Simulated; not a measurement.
# Energy ranking of TlO2 structures

All numbers below come from an electronic-structure code, DFT PBE, scalar-relativistic, plane waves, PAW. Settings: cutoff 420 eV, Γ-centred meshes spaced at most about 0.3 Å⁻¹, and about 0.25 Å⁻¹ or finer for metals (2π included), Gaussian smearing. No spin polarisation.

Formation energies are uncorrected and refer to the elements' standard structures at the same level (O₂ as a molecule).

All energies are static (0 K, no zero-point motion). Only the structures computed here compete, so a lower one can exist. No dispersion correction is applied, so the spacing and binding between layers, chains or molecules are poorly described (P-3m1), and this can change margins and order among such cells. Spin–orbit coupling, which can matter for Tl, is left out. In Pmmm, P-3m1, F-43m, P6/mmm an odd number of electrons in the primitive cell allows no gap without spin; a larger cell or a magnetic state could open one. A magnetic state wasn't ruled out in cells without spin, among them Pmmm, P-3m1, F-43m, P6/mmm.

Invented guesses were relaxed alike, and ends that match in structure were merged. ΔE counts from the first row. Coordination counts O atoms around Tl (those within 1.25 times the shortest such distance or 1.15 times the sum of covalent radii; a plus sign parts nearer from farther groups; the shortest distance is added where it is long for a bond). The ends were matched against large subsets of the Crystallography Open Database and the Materials Project, so a missing match doesn't prove that a structure is unreported.

| # | reached from | type and space group | atoms | Å³/atom | coordination | ΔE (meV/atom) | gap on mesh (eV) | in databases |
| --- | --- | --- | --- | --- | --- | --- | --- | --- |
| 1 | random cell with space group Fmmm | Pmmm (No. 47) | 3 | 21.8 | Tl 4 from 2.6 Å | 0 | 0.00 | no match |
| 2 | TmCd2 type (P-3m1) | P-3m1 (No. 164) | 3 | 14.2 | Tl 6 | 96 | 0.00 | no match |
| 3 | random cell | F-43m (No. 216) | 3 | 13.6 | Tl 4+6 | 560 | 0.00 | no match |
| 4 | TbCd2 type (P6/mmm) | AlB2, P6/mmm (No. 191) | 3 | 13.3 | Tl 12 from 2.7 Å | 666 | 0.00 | no match |
| 5 | cubic Laves (C15) type (Fd-3m) | Fd-3m (No. 227) | 6 | 13.7 | Tl 12 from 2.9 Å | 1141 | 0.00 | no match |

The lowest: Space group Pmmm (No. 47), orthorhombic, a = 3.434 Å, b = 4.244 Å, c = 4.498 Å. Tl is surrounded by 4 O at 2.65 Å; O has 1 O at 1.33 Å and 2 Tl at 2.65 Å. Its energy over the elements is −0.12 eV/atom. A negative formation energy is needed for stability but isn't enough: competing phases decide. An observed structure of this formula, if there is one, may be missing.

```xyz
3
Lattice="3.4343 0.0000 0.0000 0.0000 4.2436 0.0000 0.0000 0.0000 4.4976" Properties=species:S:1:pos:R:3 pbc="T T T"
Tl    0.0000    2.1218    0.0000
O     0.0000    0.0000    1.5836
O     0.0000    0.0000    2.9140
```

The second: Space group P-3m1 (No. 164), trigonal, a = 3.504 Å, c = 4.004 Å. Around Tl lie 6 O at 2.28 Å; around O lie 3 Tl at 2.28 Å. Counting O atoms around Tl, the first has Tl 4 from 2.6 Å and the second has Tl 6. The first holds O–O pairs (shortest 1.33 Å, as in superoxide); in the second the shortest O–O distance is 2.77 Å. Cells relaxed within their symmetry can be saddle points.

```
Tl O
1.0
     3.50398    0.00000    0.00000
    -1.75199    3.03453    0.00000
     0.00000    0.00000    4.00449
Tl O
1 2
Direct
  0.00000 0.00000 0.00000
  0.33333 0.66667 0.26286
  0.66667 0.33333 0.73715
```

Some candidate types were left out of the draw beforehand, so a known form may be missing.
